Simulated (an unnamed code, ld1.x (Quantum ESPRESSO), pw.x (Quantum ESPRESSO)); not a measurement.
## Equation-of-state test of one TM potential (boron)

ld1.x (Quantum ESPRESSO) 7.5 input, shortened:

```
&input
   title='B', zed=5., rel=1, dft='PBESOL', iswitch=3,
   config='[He] 2s2 2p1 3d-2'
 /
 &inputp
   pseudotype=2, tm=.true., lloc=0,
   nlcc=.true., new_core_ps=.true., rcore=1.42
 /
3
2P  2  1   1.00   0.00  3.05  3.05  0.0
3D  3  2  -2.00   0.40  2.80  2.80  0.0
2S  1  0   2.00   0.00  1.55  1.55  0.0
 &test
   configts(1)='2s2 2p1'
 /
```

Crystal test: sc B in pw.x 7.5, no spin, 17³ k-points, Fermi–Dirac smearing 0.01 Ry, cutoffs 60/240 Ry. The reference is all-electron LAPW (unnamed code) with the same functional, mesh and smearing; V0 and B0 come from Birch–Murnaghan fits to the pressures at five volumes. Errors are pseudo minus all-electron; Δ is the rms difference of the E(V) curves that follow from these fits, minima aligned, over ±6 % about the mean V0. Mesh and smearing are coarse, so the numbers serve the comparison and aren't converged zero-temperature values; the lattice is a test structure that the element need not adopt.

```json
{"V (Å³/atom)": "6.318", "P all-electron (GPa)": "12.42", "P pseudo (GPa)": "-17.32"}
{"V (Å³/atom)": "6.485", "P all-electron (GPa)": "5.34", "P pseudo (GPa)": "-21.20"}
{"V (Å³/atom)": "6.651", "P all-electron (GPa)": "-0.97", "P pseudo (GPa)": "-24.66"}
{"V (Å³/atom)": "6.817", "P all-electron (GPa)": "-6.59", "P pseudo (GPa)": "-27.75"}
{"V (Å³/atom)": "6.984", "P all-electron (GPa)": "-11.59", "P pseudo (GPa)": "-30.51"}
```

All-electron: a0 = 1.878 Å (V0 = 6.62 Å³/atom), B0 = 241.4 GPa.

Pseudopotential: mean pressure error (GPa): -24.01. The pressure does not cross zero within the volumes sampled, so no fit is given. The largest radius (3.05 bohr) exceeds half the bond length (1.78 bohr), so the spheres overlap, which is one possible source of error among others. This is a poor potential for the solid.

At the middle volume, how do free energy and pressure move when the wave cutoff is lowered (ecutrho kept at four times it)?

| cutoff (Ry) | shift of F (meV/atom) | shift of P (GPa) |
| --- | --- | --- |
| 27 | +22.4 | +0.18 |
| 36 | +18.2 | -0.34 |
| 48 | +5.4 | -0.51 |

Input at the middle volume:

```
&control
  calculation='scf', prefix='x', pseudo_dir='./', outdir='./tmp', tstress=.true., disk_io='none'
/
&system
  ibrav=0, nat=1, ntyp=1, ecutwfc=60, ecutrho=240, nbnd=8,
  occupations='smearing', smearing='fd', degauss=0.01
/
&electrons
  conv_thr=1e-09, mixing_beta=0.4, electron_maxstep=70
/
ATOMIC_SPECIES
B 1.0 B.UPF
CELL_PARAMETERS angstrom
  1.88059661 0.00000000 0.00000000
  0.00000000 1.88059661 0.00000000
  0.00000000 0.00000000 1.88059661
ATOMIC_POSITIONS crystal
B 0.0000 0.0000 0.0000
K_POINTS automatic
17 17 17 0 0 0
```

```bash
pw.x < B.scf.in > B.scf.out
```

Lines of the output:

```
Message from routine setup:
     using ibrav=0 with symmetry is DISCOURAGED, use correct ibrav instead
     lattice parameter (alat)  =       3.5538  a.u.
     unit-cell volume          =      44.8832 (a.u.)^3
     number of electrons       =         3.00
     number of Kohn-Sham states=            8
     kinetic-energy cutoff     =      60.0000  Ry
     charge density cutoff     =     240.0000  Ry
     scf convergence threshold =      1.0E-09
     Exchange-correlation= PBESOL
     number of k points=   165  Fermi-Dirac smearing, width (Ry)=  0.0100
     iteration #  1     ecut=    60.00 Ry     beta= 0.40
     total energy              =      -5.62600799 Ry
     estimated scf accuracy    <       0.00325353 Ry
     iteration #  2     ecut=    60.00 Ry     beta= 0.40
     total energy              =      -5.62607419 Ry
     estimated scf accuracy    <       0.00115212 Ry
     iteration #  3     ecut=    60.00 Ry     beta= 0.40
     total energy              =      -5.62607752 Ry
     estimated scf accuracy    <       0.00000062 Ry
     iteration #  4     ecut=    60.00 Ry     beta= 0.40
     total energy              =      -5.62607754 Ry
     estimated scf accuracy    <       0.00000006 Ry
     iteration #  5     ecut=    60.00 Ry     beta= 0.40
     the Fermi energy is    10.3010 ev
!    total energy              =      -5.62607754 Ry
     estimated scf accuracy    <          5.3E-10 Ry
     smearing contrib. (-TS)   =      -0.00139589 Ry
     The total energy is F=E-TS. E is the sum of the following terms:
     one-electron contribution =       3.70169908 Ry
     hartree contribution      =       0.06079586 Ry
     xc contribution           =      -2.20174489 Ry
     ewald contribution        =      -7.18543170 Ry
     convergence has been achieved in   5 iterations
          total   stress  (Ry/bohr**3)                   (kbar)     P=     -246.58
     Message from routine punch:
     Nothing written, as per user request (disk_io='none')
```

The 8 pw.x runs together took about 21 s on one core of a shared server CPU.
